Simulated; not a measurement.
A relaxed cell of NaGaPtC₆N₆ is given with its symmetry left out. The cell was found from a structure generator's guess, not taken from experiment.

Method: DFT PBE, scalar-relativistic, plane waves, PAW. Cutoff 420 eV, Γ-centred mesh, Gaussian smearing, collinear spin.

```cif
data_structure
_symmetry_space_group_name_H-M 'P 1'
_symmetry_Int_Tables_number 1
_cell_length_a 7.6579
_cell_length_b 7.6579
_cell_length_c 7.6579
_cell_angle_alpha 60.000
_cell_angle_beta 60.000
_cell_angle_gamma 60.000
_cell_volume 317.55
loop_
_atom_site_label
_atom_site_type_symbol
_atom_site_fract_x
_atom_site_fract_y
_atom_site_fract_z
_atom_site_occupancy
Na1 Na 0.75000 0.75000 0.75000 1
Ga1 Ga 0.50000 0.50000 0.50000 1
Pt1 Pt 0.00000 0.00000 0.00000 1
C1 C 0.79631 0.20369 0.20369 1
C2 C 0.79631 0.79631 0.20369 1
C3 C 0.20369 0.79631 0.20369 1
C4 C 0.20369 0.79631 0.79631 1
C5 C 0.20369 0.20369 0.79631 1
C6 C 0.79631 0.20369 0.79631 1
N1 N 0.68826 0.31174 0.31174 1
N2 N 0.68826 0.68826 0.31174 1
N3 N 0.31174 0.68826 0.31174 1
N4 N 0.31174 0.68826 0.68826 1
N5 N 0.31174 0.31174 0.68826 1
N6 N 0.68826 0.31174 0.68826 1
```

The zero of energy is the elements' standard structures at the same level (N₂ as a molecule); no fitted shifts are applied.

Question: Find its symmetry and describe it.

Answer: F-43m (No. 216). Conventional cell: a = 10.830 Å. Na is surrounded by 12 C at 3.86 Å and 12 N at 3.89 Å (long against covalent radii, as for large ions); around Ga lie 6 N at 2.04 Å; around Pt lie 6 C at 2.21 Å; around C lie 1 N at 1.17 Å, 1 Pt at 2.21 Å, 4 C at 3.12 Å, 1 Ga at 3.21 Å, 4 N at 3.80 Å and 2 Na at 3.86 Å; around N lie 1 C at 1.17 Å, 1 Ga at 2.04 Å, 4 N at 2.88 Å, 1 Pt at 3.38 Å, 4 C at 3.80 Å and 2 Na at 3.89 Å.

Question: How far does it lie from the elements in energy?

Answer: +0.44 eV/atom. The separate elements lie lower, so it is unstable against them.

Question: Is it a metal?

Answer: Yes, bands cross the Fermi level on the 6×6×6 mesh, though with few states there, as in a semimetal.

Question: Which magnetic moments does it keep?

Answer: 0.13 μB per atom net, the space between the atoms included; by site: Pt 1.0 μB.

Question: From what recipe could a structure generator have reached it?

Answer: One such recipe: cyanide-bridged rock-salt net of two metals, 1 guest cations a cell (F-43m, No. 216). Other recipes can lead to the same cell.

The last run used collinear spin, a 6×6×6 mesh for its 15-atom cell and Gaussian smearing of 0.10 eV. These runs have no spin–orbit coupling, which can matter for Pt. The reference form of C is held partly by dispersion forces, which this level lacks. The magnetic state reached may not be the lowest. Symmetry constrained the relaxation, so the result can be a saddle point.

Wall time of the runs with 15 atoms in the input, where recorded: PBE single point (3 runs), 5.9 to 25 s each; PBE cell relaxation (2 runs), 57 s to 2.3 min each. They ran on one thread of Intel Xeon 6975P-C (Granite Rapids). Launch command: `dft run input.yaml --threads 1 --pin off --max-ram 2560MiB --backend cpu --events-out ev --progress --plain --runs-dir out`. This isn't a like-for-like benchmark. The hosts were shared, and the program was a development build.
